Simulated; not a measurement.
**Relaxing Ca₂I₃**

Level of theory: DFT PBE, scalar-relativistic, plane waves, PAW. Cutoff 420 eV, Γ-centred k mesh, Gaussian smearing, no spin polarisation in the final step.

Ca₂I₃ was placed on the sites of a reported Mg3P2 cell (Pn-3m, No. 224), with Ca in place of P, I in place of Mg, at a guessed volume.

```xyz
10
Lattice="7.5010 0.0000 0.0000 0.0000 7.5010 0.0000 0.0000 0.0000 7.5010" Properties=species:S:1:pos:R:3 pbc="T T T"
Ca    1.8752    1.8752    1.8752
Ca    1.8752    5.6257    5.6257
Ca    5.6257    5.6257    1.8752
Ca    5.6257    1.8752    5.6257
I     0.0000    3.7505    3.7505
I     0.0000    3.7505    0.0000
I     3.7505    0.0000    3.7505
I     0.0000    0.0000    3.7505
I     3.7505    0.0000    0.0000
I     3.7505    3.7505    0.0000
```

Cell and atoms relax at zero pressure; the relaxation can't lower the symmetry of the start.

Formation energies are uncorrected and refer to the elements' standard structures at the same level.

(1) Describe the relaxed structure.

(2) What are its volume, energy, density and gap?

## Answers

(1) It keeps Pn-3m (No. 224). Conventional cell: a = 7.630 Å. Around Ca lie 6 I at 3.30 Å; around I lie 4 Ca at 3.30 Å and 4 I at 3.82 Å.

```
Ca I
1.0
     7.63045    0.00000    0.00000
     0.00000    7.63045    0.00000
     0.00000    0.00000    7.63045
Ca I
4 6
Direct
  0.25000 0.25000 0.25000
  0.25000 0.75000 0.75000
  0.75000 0.75000 0.25000
  0.75000 0.25000 0.75000
  0.00000 0.50000 0.50000
  0.00000 0.50000 0.00000
  0.50000 0.00000 0.50000
  0.00000 0.00000 0.50000
  0.50000 0.00000 0.00000
  0.50000 0.50000 0.00000
```

(2) The volume per atom is 44.43 Å³ and the density is 3.45 g/cm³. The energy over the elements is -1.18 eV/atom. The gap on the 6×6×6 mesh is 0 eV (a metal).

The final run used a 6×6×6 mesh on its 10-atom cell and 0.10 eV smearing. The k mesh leaves about 4 meV/atom of noise in metals. Spin–orbit coupling is left out. A structure relaxed within its symmetry needn't be a true minimum. The steps took roughly 3 core-minutes in all.

Hardware for the timed run behind this: one thread of AMD EPYC 7R43 (Zen 3). The host was shared with other jobs. The program was a development build.
